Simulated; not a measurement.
Calculated ¹⁷O NMR of the central transition for ReH4NO4

Cell: an entry of the Crystallography Open Database (COD; perhaps a calculated or model structure) whose atoms were relaxed with PBE, the cell held.

Space group I4_1/a:1 (No. 88); a = 6.0009, c = 12.3989 Å.

| site | Wyckoff | site symmetry | x | y | z |
| --- | --- | --- | --- | --- | --- |
| Re | 4b | -4.. | 0.5000 | 0.0000 | 0.2500 |
| H | 16f | 1 | 0.9547 | 0.3684 | 0.2995 |
| N | 4a | -4.. | 0.0000 | 0.5000 | 0.2500 |
| O | 16f | 1 | 0.7053 | 0.1200 | 0.1695 |

One atom of each set is listed; the run and its k-mesh use a cell of 20 atoms with edges of 7.51, 7.51, 7.51 Å.

All values are calculated (DFT, r2SCAN, plane waves and PAW, scalar-relativistic, 500 eV cutoff, Γ-centred 5×5×5 k-points, Fermi–Dirac smearing 0.02 eV), not measured.

¹⁷O has I = 5/2 and Q = -25.58 mb (Pyykkö 2018); at 35.2 T its Larmor frequency is ν₀ = 203.3 MHz. Only the quadrupole interaction is simulated: positions count from each site's isotropic chemical shift, and J coupling is left out, as are shift anisotropy and dipolar coupling, which fast spinning averages.

Question: Give C_Q, η, the quadrupolar product P_Q = |C_Q|(1 + η²/3)^½, the second-order isotropic shift and the breadth of the pattern (fast magic-angle spinning) for each O site.

Answer: 

```json
{"site": "O", "first shell": "1 Re at 1.74 Å; also 2 H at 1.84–2.66 Å", "C_Q (MHz)": "-2.05", "η": "0.14", "P_Q (MHz)": "2.06", "δ_QIS (ppm)": "-0.614", "breadth (kHz)": "0.278"}
```

δ_QIS = −(ν_Q²/30ν₀²)[I(I+1) − 3/4](1 + η²/3) × 10⁶ ppm with ν_Q = 3|C_Q|/[2I(2I−1)]; it falls as 1/B₀² in ppm, and the breadth as 1/B₀ in kHz.

At O V_zz points along its bond to Re (within 4°).

The largest force is 0.7 eV/Å, so the atoms aren't at the calculated equilibrium and relaxing them would move these values. Without spin–orbit coupling the gradients at and beside Re can be off by some per cent, at some sites by more.

The run took 47 s of wall time (47 s of CPU time) and 1.6 GiB at its peak, on 1 thread of Arm Neoverse V2 (aarch64; 8 cores open to the job, memory cap 2.5 GiB, no GPU), a shared host with a load of 0.2 a core.
